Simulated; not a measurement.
A relaxation computed with an electronic-structure code, from input to last step.

```yaml
crystal:
  lattice:
    - [3.9008315847, 0.0, 0.0]
    - [0.0, 3.9008315847, 0.0]
    - [0.0, 0.0, 3.9008315847]
  atoms:
    - { symbol: Os, position: [0.5, 0.0, 0.0] }
    - { symbol: Os, position: [0.0, 0.5, 0.0] }
    - { symbol: Os, position: [0.0, 0.0, 0.5] }
    - { symbol: "N", position: [0.0, 0.0, 0.0] }
basis:
  ecutwfc: 420
kpoints:
  mp_grid: { grid: [4, 4, 4] }
hamiltonian:
  xc: pbe
scf:
  occupations: { method: gaussian, width: 0.1 }
  lower_state_search: "off"
output:
  forces: true
  stress: true
  eigenvalues: true
relax:
  adjacent_minimum: "off"
  f_tol: 0.04
  max_steps: 70
  cell: { stress_tol: 0.4 }
```

```bash
dft run input.yaml --threads 1 --pin off --max-ram 2560MiB --backend cpu --events-out ev --progress --plain --runs-dir out
```

Method: DFT PBE, scalar-relativistic, plane waves, PAW.

Of 4 frames 4 are shown, positions in Å and forces in eV/Å; the SCF threshold varies from step to step. Steps run on the plane waves of an earlier cell, with a Pulay correction in the pressure. The basis is chosen afresh for the last frame, the zero of the energies, and at times for earlier ones too; energy and pressure step there, also at an unchanged geometry.

```xyz
4
Lattice="3.9008 0.0000 0.0000 0.0000 3.9008 0.0000 0.0000 0.0000 3.9008" Properties=species:S:1:pos:R:3:forces:R:3 pbc="T T T" step=1 free_energy_over_end_meV_per_atom=38.62 pressure_GPa=15.85
Os    1.9504    0.0000    0.0000    0.0000    0.0000    0.0000
Os    0.0000    1.9504    0.0000    0.0000    0.0000    0.0000
Os    0.0000    0.0000    1.9504    0.0000    0.0000    0.0000
N     0.0000    0.0000    0.0000    0.0000    0.0000    0.0000
4
Lattice="3.9915 0.0000 0.0000 0.0000 3.9915 0.0000 0.0000 0.0000 3.9915" Properties=species:S:1:pos:R:3:forces:R:3 pbc="T T T" step=2 free_energy_over_end_meV_per_atom=4.47 pressure_GPa=-3.87
Os    1.9958    0.0000    0.0000    0.0000    0.0000    0.0000
Os    0.0000    1.9958    0.0000    0.0000    0.0000    0.0000
Os    0.0000    0.0000    1.9958    0.0000    0.0000    0.0000
N     0.0000    0.0000    0.0000    0.0000    0.0000    0.0000
4
Lattice="3.9731 0.0000 0.0000 0.0000 3.9731 0.0000 0.0000 0.0000 3.9731" Properties=species:S:1:pos:R:3:forces:R:3 pbc="T T T" step=3 free_energy_over_end_meV_per_atom=1.27 pressure_GPa=-0.38
Os    1.9865    0.0000    0.0000    0.0000    0.0000    0.0000
Os    0.0000    1.9865    0.0000    0.0000    0.0000    0.0000
Os    0.0000    0.0000    1.9865    0.0000    0.0000    0.0000
N     0.0000    0.0000    0.0000    0.0000    0.0000    0.0000
4
Lattice="3.9731 0.0000 0.0000 0.0000 3.9731 0.0000 0.0000 0.0000 3.9731" Properties=species:S:1:pos:R:3:forces:R:3 pbc="T T T" step=4 free_energy_over_end_meV_per_atom=0.00 pressure_GPa=-0.29
Os    1.9865    0.0000    0.0000    0.0000    0.0000    0.0000
Os    0.0000    1.9865    0.0000    0.0000    0.0000    0.0000
Os    0.0000    0.0000    1.9865    0.0000    0.0000    0.0000
N     0.0000    0.0000    0.0000    0.0000    0.0000    0.0000
```

The start puts this composition into another compound's structure type, which needn't suit it. At the end the space group is Pm-3m (tolerance 0.05 Å).

The run took 3 s on 1 thread of Intel(R) Xeon(R) 6975P-C (Granite Rapids), with other jobs on the host, peak memory 0.34 GiB.

The k mesh is coarse. Spin–orbit coupling is left out, which can shift energies with elements as heavy as these. Spin polarisation was left out, and a magnetic state may lie lower.